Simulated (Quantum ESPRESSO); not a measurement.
# Grüneisen parameters and expansion of PbS (Fm-3m)

Aim: how the vibrations of PbS shift with volume, and the expansion that follows.

Calculated with Quantum ESPRESSO 7.5; DFT PBE+D3(BJ), scalar-relativistic, plane waves, GBRV ultrasoft pseudopotentials.

The database entry behind the starting cell differs from later determinations by our own check (about 0.1 % short), so it need not match the best structure at ambient conditions.

### 1. Set-up

It takes space group Fm-3m (No. 225, cubic). The conventional cell has a = 5.931 Å, b = 5.931 Å, c = 5.931 Å, α = 90.00°, β = 90.00°, γ = 90.00°. Nearest to Pb lie 6 S at 2.97 Å. S has 6 Pb at 2.97 Å nearest. Farther neighbours and most contacts between anions are not listed.

### 2. Probe on a coarse mesh

Before spending time, one coarse run tells the gap and the pressure of the starting cell.

probe.in reads:

```
 &control
    calculation='scf',
    prefix='x',
    outdir='./tmp',
    pseudo_dir='./pseudo',
    tprnfor=.true.,
    tstress=.true.,
    verbosity='high',
 /
 &system
    ibrav=0,
    nat=2,
    ntyp=2,
    ecutwfc=40.0,
    ecutrho=240.0,
    occupations='smearing',
    smearing='gaussian',
    degauss=0.01,
    vdw_corr='grimme-d3',
    dftd3_version=4,
    dftd3_threebody=.false.,
 /
 &electrons
    conv_thr=1.0d-07,
    mixing_beta=0.7,
    electron_maxstep=100,
 /
ATOMIC_SPECIES
 Pb    207.2000  Pb.upf
 S      32.0600  S.upf
CELL_PARAMETERS angstrom
     0.000000000    2.965750000    2.965750000
     2.965750000    0.000000000    2.965750000
     2.965750000    2.965750000    0.000000000
ATOMIC_POSITIONS crystal
 Pb     0.000000000   0.000000000   0.000000000
 S      0.500000000   0.500000000   0.500000000
K_POINTS automatic
 6 6 6 0 0 0
```

Run with:

```sh
$ OMP_NUM_THREADS=1 mpirun -n 8 pw.x -nk 8 -in probe.in > probe.out
```

The log of the run:

```text
Program PWSCF v.7.5

     This program is part of the open-source Quantum ESPRESSO suite
     for quantum simulation of materials; please cite
         "P. Giannozzi et al., J. Phys.:Condens. Matter 21 395502 (2009);
         "P. Giannozzi et al., J. Phys.:Condens. Matter 29 465901 (2017);
         "P. Giannozzi et al., J. Chem. Phys. 152 154105 (2020);
     in publications or presentations arising from this work. More details at

     Message from routine setup:
     using ibrav=0 with symmetry is DISCOURAGED, use correct ibrav instead

     G-vector sticks info
     --------------------
     sticks:   dense  smooth     PW     G-vecs:    dense   smooth      PW
     Sum        1039     685    211                22219    12039    2085

     Using Slab Decomposition

     bravais-lattice index     =            0
     lattice parameter (alat)  =       7.9259  a.u.
     unit-cell volume          =     352.0710 (a.u.)^3
     number of atoms/cell      =            2
     number of atomic types    =            2
     number of electrons       =        20.00
     number of Kohn-Sham states=           14
     kinetic-energy cutoff     =      40.0000  Ry
     charge density cutoff     =     240.0000  Ry
     scf convergence threshold =      1.0E-07
     mixing beta               =       0.7000
     number of iterations used =            8  plain     mixing
     Exchange-correlation=  SLA  PW   PBX  PBC
                           (   1   4   3   4   0   0   0)

     celldm(1)=   7.925897  celldm(2)=   0.000000  celldm(3)=   0.000000
     celldm(4)=   0.000000  celldm(5)=   0.000000  celldm(6)=   0.000000

     crystal axes: (cart. coord. in units of alat)
               a(1) = (   0.000000   0.707107   0.707107 )
               a(2) = (   0.707107   0.000000   0.707107 )
               a(3) = (   0.707107   0.707107   0.000000 )

     reciprocal axes: (cart. coord. in units 2 pi/alat)
               b(1) = ( -0.707107  0.707107  0.707107 )
               b(2) = (  0.707107 -0.707107  0.707107 )
               b(3) = (  0.707107  0.707107 -0.707107 )

     PseudoPot. # 1 for Pb read from file:
     ./pseudo/Pb.upf
     Pseudo is Ultrasoft + core correction, Zval = 14.0
     Using radial grid of  899 points,  6 beta functions with:
                l(1) =   0
                l(2) =   0
                l(3) =   1
                l(4) =   1
                l(5) =   2
                l(6) =   2
     Q(r) pseudized with  6 coefficients,  rinner =    1.000   1.000   1.000
                                                       1.000   1.000

     PseudoPot. # 2 for S  read from file:
     ./pseudo/S.upf
     Pseudo is Ultrasoft + core correction, Zval =  6.0
     Using radial grid of  907 points,  6 beta functions with:
                l(1) =   0
                l(2) =   0
                l(3) =   1
                l(4) =   1
                l(5) =   2
                l(6) =   2
     Q(r) pseudized with  8 coefficients,  rinner =    1.300   1.300   1.300
                                                       1.300   1.300

     atomic species   valence    mass     pseudopotential
     Pb               14.00   207.20000     Pb( 1.00)
     S                 6.00    32.06000     S ( 1.00)

     48 Sym. Ops., with inversion, found

                                    s                        frac. trans.

      isym =  1     identity

 cryst.   s( 1) = (     1          0          0      )
                  (     0          1          0      )
                  (     0          0          1      )

 cart.    s( 1) = (  1.0000000 -0.0000000  0.0000000 )
                  ( -0.0000000  1.0000000  0.0000000 )
                  ( -0.0000000  0.0000000  1.0000000 )

      isym =  2     180 deg rotation - cart. axis [0,0,1]

 cryst.   s( 2) = (     0          1         -1      )
                  (     1          0         -1      )
                  (     0          0         -1      )

 cart.    s( 2) = ( -1.0000000  0.0000000  0.0000000 )
                  (  0.0000000 -1.0000000  0.0000000 )
                  (  0.0000000 -0.0000000  1.0000000 )

      isym =  3     180 deg rotation - cart. axis [0,1,0]

 cryst.   s( 3) = (     0         -1          1      )
                  (     0         -1          0      )
                  (     1         -1          0      )

 cart.    s( 3) = ( -1.0000000 -0.0000000 -0.0000000 )
                  (  0.0000000  1.0000000 -0.0000000 )
                  (  0.0000000  0.0000000 -1.0000000 )

      isym =  4     180 deg rotation - cart. axis [1,0,0]

 cryst.   s( 4) = (    -1          0          0      )
                  (    -1          0          1      )
                  (    -1          1          0      )

 cart.    s( 4) = (  1.0000000  0.0000000 -0.0000000 )
                  ( -0.0000000 -1.0000000 -0.0000000 )
                  ( -0.0000000 -0.0000000 -1.0000000 )

      isym =  5     180 deg rotation - cart. axis [1,1,0]

 cryst.   s( 5) = (    -1          0          1      )
[...]
cart.    s( 5) = ( -0.0000000  1.0000000 -0.0000000 )
[...]
isym =  6     180 deg rotation - cart. axis [1,-1,0]

 cryst.   s( 6) = (     0         -1          0      )
[...]
cart.    s( 6) = (  0.0000000 -1.0000000 -0.0000000 )
[...]
isym =  7      90 deg rotation - cart. axis [0,0,-1]

 cryst.   s( 7) = (     0          1          0      )
[...]
cart.    s( 7) = (  0.0000000  1.0000000  0.0000000 )
[...]
isym =  8      90 deg rotation - cart. axis [0,0,1]

 cryst.   s( 8) = (     1          0         -1      )
[...]
cart.    s( 8) = ( -0.0000000 -1.0000000  0.0000000 )
[...]
isym =  9     180 deg rotation - cart. axis [1,0,1]

 cryst.   s( 9) = (    -1          1          0      )
[...]
cart.    s( 9) = (  0.0000000  0.0000000  1.0000000 )
[...]
isym = 10     180 deg rotation - cart. axis [-1,0,1]

 cryst.   s(10) = (     0          0         -1      )
[...]
cart.    s(10) = ( -0.0000000  0.0000000 -1.0000000 )
[...]
isym = 11      90 deg rotation - cart. axis [0,1,0]

 cryst.   s(11) = (     0          0          1      )
[...]
cart.    s(11) = ( -0.0000000 -0.0000000  1.0000000 )
[...]
isym = 12      90 deg rotation - cart. axis [0,-1,0]

 cryst.   s(12) = (     1         -1          0      )
[...]
-8.2308  -8.2038  -8.1873  -8.1713  -8.1573  -4.1626   0.9689   6.0007
     6.0446   7.2042  10.6720  12.3913  12.6853  14.5123

     occupation numbers
     1.0000   1.0000   1.0000   1.0000   1.0000   1.0000   1.0000   1.0000
     1.0000   1.0000   0.0000   0.0000   0.0000   0.0000

          k =-0.2357-0.4714 0.4714 (  1493 PWs)   bands (ev):

    -8.2404  -8.1994  -8.1922  -8.1643  -8.1480  -3.6329   0.0954   5.6688
     6.2753   7.2092  10.4182  11.5592  12.1222  15.9212

     occupation numbers
     1.0000   1.0000   1.0000   1.0000   1.0000   1.0000   1.0000   1.0000
     1.0000   1.0000   0.0000   0.0000   0.0000   0.0000

          k =-0.1179-0.3536 0.3536 (  1509 PWs)   bands (ev):

    -8.2262  -8.2035  -8.1889  -8.1622  -8.1615  -3.7783   0.2471   5.3490
     6.7554   7.9244   9.8406  10.9387  12.5122  16.7481

     occupation numbers
     1.0000   1.0000   1.0000   1.0000   1.0000   1.0000   1.0000   1.0000
     1.0000   1.0000   0.0000   0.0000   0.0000   0.0000

          k = 0.0000-0.2357 0.2357 (  1502 PWs)   bands (ev):

[...]
occupation numbers
[...]
k = 0.4714 0.0000-0.0000 (  1503 PWs)   bands (ev):

[...]
occupation numbers
[...]
k =-0.1179-0.5893 0.5893 (  1501 PWs)   bands (ev):

[...]
occupation numbers
[...]
k =-0.0000-0.4714 0.4714 (  1516 PWs)   bands (ev):

[...]
occupation numbers
[...]
k =-0.7071 0.0000 0.0000 (  1524 PWs)   bands (ev):

    -8.3355  -8.2246  -8.1553  -8.1384  -8.1384  -3.2959   1.4258   3.4337
[...]
occupation numbers
     1.0000   1.0000   1.0000   1.0000   1.0000   1.0000   1.0000   1.0000
[...]
k =-0.2357-0.4714 0.7071 (  1508 PWs)   bands (ev):

    -8.2598  -8.2001  -8.1868  -8.1579  -8.1549  -3.6777   0.6083   4.9843
[...]
occupation numbers
     1.0000   1.0000   1.0000   1.0000   1.0000   1.0000   1.0000   1.0000
     1.0000   1.0000   0.0000   0.0000   0.0000   0.0000

          k =-0.1179-0.3536 0.5893 (  1512 PWs)   bands (ev):

    -8.2706  -8.1925  -8.1779  -8.1770  -8.1455  -3.3819   0.3830   4.6639
     4.9153   7.5978  10.4967  12.7556  13.0837  16.6346

     occupation numbers
     1.0000   1.0000   1.0000   1.0000   1.0000   1.0000   1.0000   1.0000
     1.0000   1.0000   0.0000   0.0000   0.0000   0.0000

          k =-0.7071 0.2357 0.0000 (  1510 PWs)   bands (ev):

    -8.3038  -8.2040  -8.1719  -8.1609  -8.1384  -3.2670   0.8371   3.8002
     4.6593   6.8241  11.7916  12.8846  13.7275  15.4997

     occupation numbers
     1.0000   1.0000   1.0000   1.0000   1.0000   1.0000   1.0000   1.0000
     1.0000   1.0000   0.0000   0.0000   0.0000   0.0000

     the Fermi energy is     8.8106 ev

!    total energy              =    -188.38605263 Ry
     estimated scf accuracy    <       0.00000003 Ry
     smearing contrib. (-TS)   =      -0.00003307 Ry
     internal energy E=F+TS    =    -188.38601956 Ry

     The total energy is F=E-TS. E is the sum of the following terms:
     one-electron contribution =     -36.79126627 Ry
     hartree contribution      =      31.52470482 Ry
     xc contribution           =     -71.83877776 Ry
     ewald contribution        =    -111.22964406 Ry
     DFT-D3 Dispersion         =      -0.05103629 Ry

     convergence has been achieved in   7 iterations

     negative rho (up, down):  1.602E-02 0.000E+00

     Forces acting on atoms (cartesian axes, Ry/au):

     atom    1 type  1   force =     0.00000000    0.00000000   -0.00000000
     atom    2 type  2   force =    -0.00000000   -0.00000000   -0.00000000
     The non-local contrib.  to forces
     atom    1 type  1   force =     0.00000000   -0.00000000    0.00000000
     atom    2 type  2   force =     0.00000000   -0.00000000   -0.00000000
     The ionic contribution  to forces
     atom    1 type  1   force =     0.00000000    0.00000000    0.00000000
     atom    2 type  2   force =     0.00000000   -0.00000000    0.00000000
     The local contribution  to forces
     atom    1 type  1   force =    -0.00000000    0.00000000    0.00000000
     atom    2 type  2   force =    -0.00000000   -0.00000000   -0.00000000
     The core correction contribution to forces
     atom    1 type  1   force =    -0.00000000    0.00000000   -0.00000000
     atom    2 type  2   force =    -0.00000000    0.00000000   -0.00000000
     The Hubbard contrib.    to forces
     atom    1 type  1   force =     0.00000000    0.00000000    0.00000000
     atom    2 type  2   force =     0.00000000    0.00000000    0.00000000
     The SCF correction term to forces
     atom    1 type  1   force =     0.00000000   -0.00000000   -0.00000000
     atom    2 type  2   force =    -0.00000000   -0.00000000    0.00000000

     DFT-D3 dispersion contribution to forces:
     atom    1 type  1   force =     0.00000000    0.00000000   -0.00000000
     atom    2 type  2   force =    -0.00000000   -0.00000000    0.00000000

     Total force =     0.000000     Total SCF correction =     0.000000

     DFT-D3 dispersion Force =     0.000000

     Computing stress (Cartesian axis) and pressure

     negative rho (up, down):  1.602E-02 0.000E+00
          total   stress  (Ry/bohr**3)                   (kbar)     P=       -0.53
  -0.00000360  -0.00000000   0.00000000           -0.53       -0.00        0.00
  -0.00000000  -0.00000360   0.00000000           -0.00       -0.53        0.00
   0.00000000   0.00000000  -0.00000360            0.00        0.00       -0.53

     kinetic stress (kbar)   9316.23      0.00      0.00
                                0.00   9316.23      0.00
                                0.00      0.00   9316.23

     local   stress (kbar)    610.60     -0.00      0.00
                               -0.00    610.60     -0.00
                                0.00     -0.00    610.60

     nonloc. stress (kbar)   5722.49     -0.00     -0.00
                               -0.00   5722.49     -0.00
                               -0.00     -0.00   5722.49

     hartree stress (kbar)   4390.63     -0.00      0.00
                               -0.00   4390.63      0.00
                                0.00      0.00   4390.63

     exc-cor stress (kbar)  17178.05      0.00     -0.00
                                0.00  17178.05     -0.00
                               -0.00     -0.00  17178.05

     corecor stress (kbar) -21705.36     -0.00     -0.00
                               -0.00 -21705.36     -0.00
                               -0.00     -0.00 -21705.36

     ewald   stress (kbar) -15491.62      0.00      0.00
                                0.00 -15491.62      0.00
                                0.00      0.00 -15491.62

     hubbard stress (kbar)      0.00      0.00      0.00
                                0.00      0.00      0.00
                                0.00      0.00      0.00

     DFT-D   stress (kbar)    -21.55     -0.00      0.00
[...]
XDM     stress (kbar)      0.00      0.00      0.00
[...]
dft-nl  stress (kbar)      0.00      0.00      0.00
                                0.00      0.00      0.00
                                0.00      0.00      0.00

     TS-vdW  stress (kbar)      0.00      0.00      0.00
                                0.00      0.00      0.00
                                0.00      0.00      0.00

     MDB     stress (kbar)      0.00      0.00      0.00
                                0.00      0.00      0.00
                                0.00      0.00      0.00

     3D-RISM stress (kbar)      0.00      0.00      0.00
                                0.00      0.00      0.00
                                0.00      0.00      0.00

     Writing all to output data dir ./tmp/x.save/ :
     XML data file, charge density, pseudopotentials, collected wavefunctions

   JOB DONE.
```

Wall time 3.1 s (8 MPI ranks of Arm Neoverse N1, shared host); 24 s of CPU time.

This step gave:

| Item | Value |
| --- | --- |
| volume per atom | 26.09 Å³ |
| pressure | -0.05300 GPa |
| gap on the k-mesh | 0.3695 eV |

The start is under -0.053 GPa at this level and looks like an insulator or semiconductor on this mesh.

[end of part 1 of 9]

[Logs are printed without paths, hosts, clocks, repeated set-up lines and the standing remarks that a program may print on its own settings, such as how far it seeks lower states.]

[Hosts, paths, dates, database ids (printed as entryN), source tags and the programs' standing remarks are cut or masked in the printed files.]

[A step with changed settings may run another functional than the one named; its input shows which.]

[Of the runs on displaced cells, only some may be shown.]
